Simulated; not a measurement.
The elements of this relaxed trial crystal are hidden behind letters.

```
lattice vectors (Å)
   3.2640   -5.8472    0.0000
   3.2640    5.8472    0.0000
   0.0000    0.0000    6.2693
fractional positions
X 0.4938 0.2162 0.8144
X 0.5062 0.7838 0.8144
X 0.9938 0.7162 0.6856
X 0.7838 0.5062 0.1856
X 0.7162 0.9938 0.3144
X 0.2162 0.4938 0.1856
X 0.2838 0.0062 0.3144
X 0.0062 0.2838 0.6856
Z 0.0000 0.0000 0.0000
Z 0.5000 0.5000 0.5000
```

These are results of DFT PBE, scalar-relativistic, plane waves, PAW, not measurements. Plane waves to 420 eV, a 6×6×6 mesh through Γ for the 10-atom cell and 0.10 eV Gaussian smearing; no spin polarisation.

- Space group: Ccce (No. 68)
- Conventional cell: a = 6.528 Å, b = 11.694 Å, c = 6.269 Å
- Volume per atom: 23.93 Å³
- Density: 2.45 g/cm³
- Energy over the elements: −0.25 eV/atom
- Gap on the 6×6×6 mesh of the 10-atom cell: 0 eV (a metal)

Energies are uncorrected and count from the elements' standard states at the same level.

Task: X is an s-block element of period 3 and Z is a p-block element of period 4. Which elements are they?

Result: X = Mg, Z = Se, so the formula is Mg4Se. Density times volume gives a mean mass of 2.45 × 23.93/1.6605 = 35.3 u per atom, and this set has 35.2 u. Among the elements that the hints allow, noble gases aside, only these give it. Around Mg lie 1 Se at 2.72 Å, 2 Mg at 2.94–3.00 Å and 1 Se at 3.06 Å; Se is surrounded by 4 Mg at 2.72 Å and 4 Mg at 3.06 Å.

Symmetry constrained the relaxation, so the result can be a saddle point. Another cell of the same search, in P-3m1, lies 91 meV/atom lower, so this cell isn't the stable form at this level.

Timing: 3 of the runs behind this (PBE cell relaxation; inputs of 10 atoms) took 22 s to 3.2 min of wall time each, on one thread of Intel Xeon Platinum 8488C (Sapphire Rapids). Launch command: `dft run input.yaml --threads 1 --pin off --max-ram 2560MiB --backend cpu --events-out ev --progress --plain --runs-dir out`. The hosts were shared with other jobs. The program was a development build.
